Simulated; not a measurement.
# SrSi (CsCl type): a single-point run

The task is a single-point run on SrSi (CsCl type). The structure is shown as the input types it.

Method: DFT PBE, scalar-relativistic, plane waves, PAW.

2 further runs of the same task are left out: 2 that didn't finish. Runs told in other sessions of the task aren't counted.

### Step 1. The starting structure

Symmetry: Pm-3m, No. 221, cubic system. The conventional cell has a = 3.809 Å, b = 3.809 Å, c = 3.809 Å, α = 90.00°, β = 90.00°, γ = 90.00°. Sr (site symmetry m-3m) has 8 Si at 3.30 Å in its first shell of neighbours. Around Si (site symmetry m-3m) lie 8 Sr at 3.30 Å.

Coordinates:

```
CELL_PARAMETERS angstrom
3.80902 0.00000 0.00000
0.00000 3.80902 0.00000
0.00000 0.00000 3.80902
ATOMIC_POSITIONS crystal
Sr 0.00000 0.00000 0.00000
Si 0.50000 0.50000 0.50000
```

### Step 2. Input and run

File input.yaml:

```yaml
crystal:
  lattice:
    - [3.8090239966, 0.0, 0.0]
    - [0.0, 3.8090239966, 0.0]
    - [0.0, 0.0, 3.8090239966]
  atoms:
    - { symbol: Sr, position: [0.0, 0.0, 0.0] }
    - { symbol: Si, position: [0.5, 0.5, 0.5] }
basis:
  ecutwfc: 420
  ecutrho_ratio: 4
kpoints:
  mp_grid: { grid: [10, 10, 10] }
hamiltonian:
  xc: pbe
scf:
  occupations: { method: fixed }
  max_iter: 80
output:
  forces: true
  stress: true
```

Launch:

```
$ dft run input.yaml --threads 2 --pin off --max-ram 2662MiB --backend cpu --events-out ev --progress --plain --runs-dir out
```

Q: Will this input give a usable result? If not, why, and what should change?

The program finished normally, with warnings (band overlap at count, metallic iterate, unresolved pair at count). Its log warns: «a fill by count may have filled part of one level: at k-index 4 the highest filled band, 8.175952 eV, and the lowest empty band, 8.175952 eV, stand 1.776e-15 eV apart ...»

The suspect setting: scf.occupations.method is fixed; scf.occupations.width is missing. What could go wrong: fixed occupations where they can't hold. It still converged here, which does not make the setting sound.

To check: set scf.occupations.method to gaussian and scf.occupations.width to 0.05.

Of two timed runs behind this (inputs of 2 atoms), the shorter needed 1.2 s of wall time and the longer 1.5 s, on 2 threads of Arm Neoverse V2. Among them: PBE single point, 1.2 s. The hosts were shared, and the program was a development build.
